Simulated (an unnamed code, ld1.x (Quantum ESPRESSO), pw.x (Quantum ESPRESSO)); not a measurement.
# magnesium: does the TM potential hold in the solid?

magnesium (Mg), norm-conserving Troullier–Martins (Kleinman–Bylander form), made with ld1.x (Quantum ESPRESSO) 7.5 (PBE, scalar-relativistic). Core [Ne], reference 3s2 3p0. Waves: 3s (bound): rc 2.20 bohr; 3p (bound, empty): rc 3.85 bohr; 3d channel at -0.1 Ry: rc 4.10 bohr. Local part: the d channel. Core correction: a·sin(br)/r model core, default radius (core density twice the valence density).

Atomic tests: cutoffs needed: 6 Ry and 18 Ry (the cutoffs (Ry, on a coarse ladder) from which the occupation-weighted sum of valence levels, in a spherical-Bessel basis at the reference potential, stays within 10 and 1 mRy of its value at 400 Ry); ghost test: no extra level below or beside the all-electron valence levels (s, p, d, f tested) (spherical-Bessel basis up to 400 Ry, 20 bohr box); largest excitation error: +23 meV (all-electron minus pseudo) for 3s0 3p1, out of 5 test configurations.

Crystal test: diamond Mg in pw.x 7.5, no spin, 8³ k-points, Fermi–Dirac smearing 0.01 Ry, cutoffs 50/200 Ry. The reference is all-electron LAPW (unnamed code) with the same functional, mesh and smearing; V0 and B0 come from Birch–Murnaghan fits to the pressures at five volumes. Errors are pseudo minus all-electron; Δ is the rms difference of the E(V) curves that follow from these fits, minima aligned, over ±6 % about the mean V0. Mesh and smearing are coarse, so the numbers serve the comparison and aren't converged zero-temperature values; the lattice is a test structure that the element need not adopt.

All-electron: a0 = 6.869 Å (V0 = 40.52 Å³/atom), B0 = 10.6 GPa.

Problem. How far does the potential miss the all-electron equation of state?

Solution. mean pressure error (GPa): -0.06; a0 (Å): 6.856; a0 error (%): -0.20; B0 error (%): -0.3; Δ (meV/atom): 0.6. The largest radius (4.10 bohr) exceeds half the bond length (2.81 bohr), so the spheres overlap, which is one possible source of error among others.

| V (Å³/atom) | P all-electron (GPa) | P pseudo (GPa) |
| --- | --- | --- |
| 38.538 | 0.59 | 0.51 |
| 39.552 | 0.27 | 0.20 |
| 40.566 | -0.01 | -0.07 |
| 41.580 | -0.26 | -0.31 |
| 42.594 | -0.48 | -0.52 |

Problem. At the middle volume, how do free energy and pressure move when the wave cutoff is lowered (ecutrho kept at four times it)?

Solution.

| cutoff (Ry) | shift of F (meV/atom) | shift of P (GPa) |
| --- | --- | --- |
| 22 | +3.2 | -0.05 |
| 30 | +0.7 | +0.01 |
| 40 | +0.3 | +0.01 |

Input at the middle volume:

```
&control
  calculation='scf', prefix='x', pseudo_dir='./', outdir='./tmp', tstress=.true., disk_io='low'
/
&system
  ibrav=0, nat=2, ntyp=1, ecutwfc=50, ecutrho=200, nbnd=9,
  occupations='smearing', smearing='fd', degauss=0.01
/
&electrons
  conv_thr=1e-09, mixing_beta=0.4, electron_maxstep=70
/
ATOMIC_SPECIES
Mg 1.0 Mg.UPF
CELL_PARAMETERS angstrom
  0.00000000 3.43600718 3.43600718
  3.43600718 0.00000000 3.43600718
  3.43600718 3.43600718 0.00000000
ATOMIC_POSITIONS crystal
Mg 0.0000 0.0000 0.0000
Mg 0.2500 0.2500 0.2500
K_POINTS automatic
8 8 8 0 0 0
```

```bash
pw.x < Mg.scf.in > Mg.scf.out
```

Lines of the output:

```
Message from routine setup:
     using ibrav=0 with symmetry is DISCOURAGED, use correct ibrav instead
     lattice parameter (alat)  =       9.1826  a.u.
     unit-cell volume          =     547.5059 (a.u.)^3
     number of electrons       =         4.00
     number of Kohn-Sham states=            9
     kinetic-energy cutoff     =      50.0000  Ry
     charge density cutoff     =     200.0000  Ry
     scf convergence threshold =      1.0E-09
     Exchange-correlation= PBE
     number of k points=    29  Fermi-Dirac smearing, width (Ry)=  0.0100
     iteration #  1     ecut=    50.00 Ry     beta= 0.40
     total energy              =      -5.18116397 Ry
     estimated scf accuracy    <       0.00377756 Ry
     iteration #  2     ecut=    50.00 Ry     beta= 0.40
     total energy              =      -5.18122840 Ry
     estimated scf accuracy    <       0.00119091 Ry
     iteration #  3     ecut=    50.00 Ry     beta= 0.40
     total energy              =      -5.18131709 Ry
     estimated scf accuracy    <       0.00002459 Ry
     iteration #  4     ecut=    50.00 Ry     beta= 0.40
     total energy              =      -5.18132012 Ry
     estimated scf accuracy    <       0.00000009 Ry
     iteration #  5     ecut=    50.00 Ry     beta= 0.40
     total energy              =      -5.18132017 Ry
     estimated scf accuracy    <          9.2E-09 Ry
     iteration #  6     ecut=    50.00 Ry     beta= 0.40
     total energy              =      -5.18132017 Ry
     estimated scf accuracy    <          1.7E-09 Ry
     iteration #  7     ecut=    50.00 Ry     beta= 0.40
     the Fermi energy is     0.6517 ev
!    total energy              =      -5.18132017 Ry
     estimated scf accuracy    <          9.2E-12 Ry
     smearing contrib. (-TS)   =      -0.00574109 Ry
     The total energy is F=E-TS. E is the sum of the following terms:
     one-electron contribution =       1.40528195 Ry
     hartree contribution      =       0.12074767 Ry
     xc contribution           =      -3.38313974 Ry
     ewald contribution        =      -3.31846896 Ry
     convergence has been achieved in   7 iterations
          total   stress  (Ry/bohr**3)                   (kbar)     P=       -0.75
```

The run at the middle volume (29 k-points, 7 iterations) took about 8.9 s on one core of a shared host (Intel(R) Xeon(R) 6975P-C, 192 threads, 1512 GiB, load 64).
